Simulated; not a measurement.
# rocksalt-structured ZrS

Method: PBE, scalar-relativistic; no spin polarisation; PAW, 420 eV, 4×4×4 k-mesh, Gaussian smearing of 0.05 eV. The datasets are the program's generated set soft_2.

```
CELL_PARAMETERS angstrom
0.00000 5.22682 5.22682
5.22682 0.00000 5.22682
5.22682 5.22682 0.00000
ATOMIC_POSITIONS crystal
Zr 0.25000 0.25000 0.25000
S 0.00000 0.00000 0.00000
Zr 0.25000 0.25000 0.75000
S 0.00000 0.00000 0.50000
Zr 0.25000 0.75000 0.25000
S 0.00000 0.50000 0.00000
Zr 0.25000 0.75000 0.75000
S 0.00000 0.50000 0.50000
Zr 0.75000 0.25000 0.25000
S 0.50000 0.00000 0.00000
Zr 0.75000 0.25000 0.75000
S 0.50000 0.00000 0.50000
Zr 0.75000 0.75000 0.25000
S 0.50000 0.50000 0.00000
Zr 0.75000 0.75000 0.75000
S 0.50000 0.50000 0.50000
```

The compound is reported in the structure type of the start.

The cell above (space group Fm-3m at a tolerance of 0.05 Å) comes from a relaxation within its symmetry on a finer mesh. All atoms were then moved at random (spread 0.15 Å) and the cell was relaxed without symmetry.

What does it relax into?

It doesn't stay. The energy falls by 86.7 meV/atom and the symmetry goes from Fm-3m to C2/m (No. 12, tolerance 0.05 Å), with a volume change of 0.6 %. It stays metallic.

The relaxed cell:

```cif
data_structure
_symmetry_space_group_name_H-M 'P 1'
_symmetry_Int_Tables_number 1
_cell_length_a 7.2233
_cell_length_b 7.4957
_cell_length_c 7.5086
_cell_angle_alpha 57.603
_cell_angle_beta 61.364
_cell_angle_gamma 61.322
_cell_volume 287.30
loop_
_atom_site_label
_atom_site_type_symbol
_atom_site_fract_x
_atom_site_fract_y
_atom_site_fract_z
_atom_site_occupancy
Zr1 Zr 0.21286 0.27729 0.27949 1
S1 S 0.97543 0.02499 0.01789 1
Zr2 Zr 0.27977 0.22060 0.71359 1
S2 S 0.01681 0.97353 0.47493 1
Zr3 Zr 0.27895 0.72091 0.21328 1
S3 S 0.01697 0.47315 0.97527 1
Zr4 Zr 0.21244 0.77719 0.77945 1
S4 S 0.97536 0.52435 0.51853 1
Zr5 Zr 0.71222 0.27761 0.27926 1
S5 S 0.47550 0.02426 0.01829 1
Zr6 Zr 0.78030 0.22042 0.71392 1
S6 S 0.51720 0.97303 0.47526 1
Zr7 Zr 0.78094 0.72053 0.21382 1
S7 S 0.51706 0.47324 0.97491 1
Zr8 Zr 0.71251 0.77693 0.77980 1
S8 S 0.47550 0.52484 0.51760 1
```

Conventional cell at that tolerance: a = 5.11 Å, b = 5.11 Å, c = 5.50 Å, α = 90.00°, β = 90.20°, γ = 90.00°.

step (a selection, trial steps included), E − E(end) (meV/atom) and a bar:
```
        1      277.7 ##############################
        2      112.5 ############
        3       44.4 #####
        4       18.4 ##
        5        0.7 
        6        0.1 
        7        0.0
```

The k-mesh is coarse, so small energy differences aren't converged.

Wall time of the runs with 16 atoms in the input, where recorded: PBE single point, 7.1 s; PBE cell relaxation, 6.9 min. They ran on 2 threads of Arm Neoverse V2. Launch command: `dft run input.yaml --threads 2 --pin off --max-ram 2662MiB --backend cpu --events-out ev --progress --plain --runs-dir out`. Each time covers all that its run computed. The hosts were shared, and the program was a development build.
